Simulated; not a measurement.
**Sr6YScB6O18 — core-level photoemission**

Cell: an entry of the Crystallography Open Database (COD) whose atoms were relaxed with PBE, the cell held; a hole's nearest image is 7.7 Å away.

Space group R-3:H (No. 148); a = 12.2840, c = 9.2680 Å, γ = 120.00°.

```
site  Wyckoff  site symmetry       x       y       z
 Sr1      18f              1  0.8023  0.7096  0.3570
  Y7       3a            -3.  0.0000  0.0000  0.0000
 Sc8       3b            -3.  0.0000  0.0000  0.5000
  B9      18f              1  0.1971  0.0564  0.7615
 O15      18f              1  0.5958  0.6669  0.4758
 O21      18f              1  0.1644  0.0499  0.6165
 O27      18f              1  0.4984  0.7921  0.5208
```

One atom of each set is listed; the run and its k-mesh use a cell of 32 atoms with edges of 7.74, 7.74, 7.74 Å.

Level of theory: DFT, PBE, plane waves and PAW, scalar-relativistic, 420 eV cutoff, Γ-centred 3×3×3 k-points, fixed occupations.

Each value is a total-energy difference between the cell with one core hole and the ground state (ΔSCF), the electron removed. The valence electrons get no spin in the cell with the hole, so they can't polarise against the unpaired core electron; that puts absolute values high, by some tenths of an eV and in some cases by about 1 eV. These are bare differences without image correction or alignment, so only shifts between sites of one element carry meaning.

Question: How far do the O 1s lines of the distinct sites lie apart?

Answer: 

```
line  atom                                                          first shell  shift from the lowest of its kind (eV)
O 1s    15                              1 B at 1.37 Å; also 4 Sr at 2.52–2.99 Å                                    0.00
O 1s    21  1 B at 1.39 Å, 1 Sc at 2.09 Å, angle 136°; also 3 Sr at 2.72–2.78 Å                                    0.35
O 1s    27    1 B at 1.39 Å, 1 Y at 2.28 Å, 1 Sr at 2.52 Å; also 1 Sr at 2.70 Å                                    0.25
```

Shifts between sites are good to a few tenths of an eV; absolute PBE values can be off by an eV or more, and the 3d and 4f lines of heavy atoms by several eV. Multiplets, satellites and widths aren't calculated.

Hardware: 1 thread of Arm Neoverse V2 (aarch64; 8 cores open to the job, memory cap 3.0 GiB, no GPU), a shared host with a load of 0.7 a core. Wall time 13 min, CPU time 13 min, peak memory 1.1 GiB.
